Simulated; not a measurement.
# Relaxing NaSb3

All numbers below come from DFT PBE, scalar-relativistic, plane waves, PAW. Cutoff 420 eV, Γ-centred k mesh, Gaussian smearing, no spin polarisation in the final step.

NaSb3 was placed on the AlF3 structure type (R-3c, No. 167), with Na in place of Al, Sb in place of F, at a guessed volume.

```
CELL_PARAMETERS angstrom
3.39478 1.95998 5.71301
-3.39478 1.95998 5.71301
0.00000 -3.91995 5.71301
ATOMIC_POSITIONS crystal
Na 0.50000 0.50000 0.50000
Na 0.00000 0.00000 0.00000
Sb 0.17750 0.32250 0.75000
Sb 0.75000 0.17750 0.32250
Sb 0.32250 0.75000 0.17750
Sb 0.82250 0.67750 0.25000
Sb 0.25000 0.82250 0.67750
Sb 0.67750 0.25000 0.82250
```

Cell and atoms relax at zero pressure; the relaxation can't lower the symmetry of the start. After a coarse first stage the cell is made exact in the group found at 0.06 Å.

The zero of energy is the elements' standard structures at the same level; no fitted shifts are applied.

Question: What does it relax into?

Answer: It keeps R-3c (No. 167), but not the shape of the type it started on. Conventional cell: a = 8.435 Å, c = 11.589 Å. Na has 6 Sb at 3.38 Å and 6 Sb at 3.60 Å; Sb is coordinated by 4 Sb at 3.02–3.19 Å, 2 Na at 3.38 Å and 2 Na at 3.60 Å (next Sb at 3.97 Å).

Space group R-3c:H (No. 167). a = 8.435 Å, b = 8.435 Å, c = 11.589 Å, α = 90.00°, β = 90.00°, γ = 120.00°
| atom | site | symmetry | x | y | z |
| --- | --- | --- | --- | --- | --- |
| Na | 6b | -3. | 0.3333 | 0.6667 | 0.1667 |
| Sb | 18e | .2 | 0.5403 | 0.6667 | 0.4167 |

Question: What are its volume, energy, density and gap?

Answer: The volume per atom is 29.75 Å³, the density is 5.42 g/cm³ and the energy over the elements is 0.06 eV/atom. The gap on the 6×6×6 mesh is 0 eV (a metal).

The final run used a 6×6×6 mesh on its 8-atom cell and 0.10 eV smearing. For metals, differences of a few meV/atom aren't resolved. Spin–orbit coupling is left out. A structure relaxed within its symmetry needn't be a true minimum.

Cost: 4 runs of about 8.3 core-minutes in all, on AMD EPYC 7R43 (Zen 3) (shared hosts).